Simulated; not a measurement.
# What DFT gives for ThRh₃

```
Rh Th
1.0
     4.16885    0.00000    0.00000
     0.00000    4.16885    0.00000
     0.00000    0.00000    4.16885
Rh Th
3 1
Direct
  0.00000 0.50000 0.50000
  0.50000 0.00000 0.50000
  0.50000 0.50000 0.00000
  0.00000 0.00000 0.00000
```

Level: r2SCAN, no spin polarisation; 500 eV; 8×8×8 Γ-centred mesh; fermi-dirac occupations (width 0.0164 eV); the program, fixed geometry.

Task: Give the Bader charges.

Result: Bader charges in e: Th +1.72, Rh -0.57. In the mean Th gives up most and Rh takes most.

Task: What is the formation energy?

Result: -0.70 eV an atom against the elements' usual phases (free molecules for gases, crystals otherwise, with no correction for O₂ or N₂), so it is bound against them; other compounds may still compete. Relaxing would lower it.

Task: What does the stress say?

Result: The pressure is -7.8 GPa (compression positive), so with the atoms held at these fractions the cell would first shrink.

Task: What do density and ELF say about some of the short contacts?

Result: Rh–Rh at 2.95 Å: least valence density 0.25 e/Å³ and ELF 0.29 there. Rh–Th at 2.95 Å: least valence density 0.29 e/Å³ and ELF 0.20 there. These are pseudo-fields; inside the PAW spheres they differ from the all-electron ones.

Task: Metal or insulator?

Result: It is a metal, with about 3.8 states/eV a cell as the mean within 0.25 eV of the Fermi level, mostly Rh d (71 %).

Origin: a known structure type with other elements, at an estimated volume, so it need not be a known compound.

The run behind this (4 atoms in its input) needed 15 s (wall time) on one thread (processor not recorded). The program was a development build.
